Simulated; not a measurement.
## Relativity in TlCl

```yaml
crystal:
  lattice:
    - [0.00000, 3.26551, 3.26551]
    - [3.26551, 0.00000, 3.26551]
    - [3.26551, 3.26551, 0.00000]
  atoms:
    - { symbol: Tl, position: [0.00000, 0.00000, 0.00000] }
    - { symbol: Cl, position: [0.50000, 0.50000, 0.50000] }
```

Atoms are numbered in the order listed.

The cell was built from the rocksalt type and relaxed in the same program, and has space group Fm-3m; it needn't be a known or the stable phase.

One fixed cell is solved with PBE by LAPW (all electrons) under different relativistic treatments. Pressure is positive in compression.

Sampling and basis: a Γ-centred 12×12×12 k mesh, Fermi–Dirac smearing of 0.05 eV, basis error target 1 meV/atom, no spin polarisation.

```
                                             setting  P (GPa)  gap on the k mesh (eV)
                                 scalar-relativistic     0.01                    2.56
                                    non-relativistic     1.22                       ?
                            with spin–orbit coupling        ?                    2.33
                   scalar-relativistic, point nuclei     0.01                    2.56
scalar-relativistic, inner shells corrected to Dirac     0.02                    2.56
```

**Question.** Give the missing entry: row "with spin–orbit coupling", column "P (GPa)".

**Answer.** -0.14.

**Question.** What belongs in the row "non-relativistic", column "gap on the k mesh (eV)"?

**Answer.** 0.83.

Cost: 5 timed runs behind this (inputs of 2 atoms) took 15 s to 2 min of wall time each (median 18 s), on one thread of Arm Neoverse V1 (where recorded). Launch command: `dft run input.yaml --threads 1 --pin off --max-ram 2048MiB --backend cpu --events-out ev --progress --plain --runs-dir out`. Some hosts were shared, and the program was a development build.
